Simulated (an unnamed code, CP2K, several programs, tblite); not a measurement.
Energy against volume for AgTlS2, ordered on the wurtzite lattice (Pmc2_1) with 8 atoms a cell, at fixed shape and fractional coordinates, computed by several methods (PBE and r2SCAN, where shown, with plane waves in the unnamed code); the cell shown is that of r2SCAN. With free coordinates or axes held, a curve is too stiff, and on another method's shape its minimum isn't the method's own volume. The symmetry is Pmc2_1 (No. 26, orthorhombic); a = 4.127 Å, b = 7.285 Å, c = 6.846 Å in the conventional setting, 25.73 Å³ an atom. Ag has 4 S at 2.54–2.55 Å; Tl has 4 S at 2.56–2.58 Å; S has 2 Ag at 2.54–2.55 Å and 2 Tl at 2.58 Å; S has 2 Ag at 2.54 Å and 2 Tl at 2.56–2.57 Å. The calculation is spin-unpolarised, and the structure need not be a phase that has been made. Energies count from each curve's lowest point; fits are third-order Birch-Murnaghan.

```xyz
8
Lattice="4.1267 0.0000 0.0000 0.0000 7.2850 0.0000 0.0000 0.0000 6.8464" Properties=species:S:1:pos:R:3 pbc="T T T"
Ag    0.0000    2.4193   -0.0296
Tl    2.0634    6.1103    0.0186
Tl    2.0634    1.1748    3.4418
Ag    0.0000    4.8657    3.3936
S     0.0000    2.4713    4.2766
S     2.0634    6.0496    4.2924
S     2.0634    1.2354    0.8692
S     0.0000    4.8137    0.8534
```

Q: PBE/DZVP (CP2K), on the shape of the cell shown, gives

| V (Å³/atom) | E (meV/atom) |
| --- | --- |
| 22.641 | 140.26 |
| 24.184 | 50.90 |
| 25.728 | 8.69 |
| 27.272 | 0.00 |
| 28.815 | 15.33 |

What equilibrium volume and bulk modulus follow?

A: V₀ = 26.98 Å³ an atom and B₀ = 46 GPa.

GFN2-xTB (tblite), on the shape of the cell shown, as a cluster of 64 atoms at the zone centre:
```csv
V (Å³/atom),E (meV/atom)
22.641,203.39
24.184,101.18
25.728,39.14
27.272,8.14
28.815,0.00
```
V₀ = 28.67 Å³ an atom and B₀ = 35 GPa. The lowest point lies at an end of the range, so the fit is barely bracketed.

Q: PBE/SZV (CP2K), on the shape of the cell shown, gives
```tsv
V (Å³/atom)	E (meV/atom)
22.641	177.97
24.184	62.66
25.728	9.11
27.272	0.00
28.815	23.11
```
What equilibrium volume and bulk modulus follow?

A: V₀ = 26.87 Å³ an atom and B₀ = 63 GPa.

Q: r2SCAN, on the shape of its own relaxed cell, gives
```
V (Å³/atom)  E (meV/atom)
     24.184         17.99
     24.956          4.22
     25.728          0.00
     26.500          3.76
     27.272         14.21
```
What equilibrium volume and bulk modulus follow?

A: V₀ = 25.73 Å³ an atom and B₀ = 55 GPa.

light PBE (260 eV and a coarse mesh), on the shape of the cell shown:
```
V (Å³/atom)  E (meV/atom)
     23.670         69.65
     24.699         24.41
     25.728         12.06
     26.757          0.00
     27.786          0.87
     28.815          4.94
```
The points scatter about the fit by more than 0.3 meV an atom, since at so low a cutoff the number of plane waves jumps with the volume, so no fit is quoted.

Wall times, where recorded: PBE single point in the unnamed code (6 runs, 8 atoms), 1.2 to 2.7 s each on 2 threads; r2SCAN single point in the unnamed code (5 runs, 8 atoms), 27 to 31 s each on 2 threads. They ran on Arm Neoverse V2. The times give a sense of scale. The hosts were shared, so the times are rough. The unnamed code was a development build.
